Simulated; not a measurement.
**Ga, simple cubic: geometry optimisation**

Level of theory: DFT, revPBE, plane waves (420 eV) with PAW, scalar-relativistic. (PAW data from PBE, frozen cores regenerated.)

k-point mesh 11×11×11, Fermi-Dirac smearing 0.1 eV, no spin polarisation. Cell and atoms relax.

Starting structure:

```cif
data_structure
_symmetry_space_group_name_H-M 'P 1'
_symmetry_Int_Tables_number 1
_cell_length_a 2.7660
_cell_length_b 2.7660
_cell_length_c 2.7660
_cell_angle_alpha 90.000
_cell_angle_beta 90.000
_cell_angle_gamma 90.000
_cell_volume 21.16
loop_
_atom_site_label
_atom_site_type_symbol
_atom_site_fract_x
_atom_site_fract_y
_atom_site_fract_z
_atom_site_occupancy
Ga1 Ga 0.00000 0.00000 0.00000 1
```

Problem. What cell does the relaxation end in?

Solution. Pm-3m with a = 2.750 Å; 20.80 Å³ per atom against 21.16 at the start (-1.7 %).

Problem. How much energy does the relaxation gain?

Solution. 0.7 meV per atom.

The revPBE relaxation behind this took 1.4 s of wall time on 2 threads of Arm Neoverse V2. The host was shared with other jobs. The program was a development build.
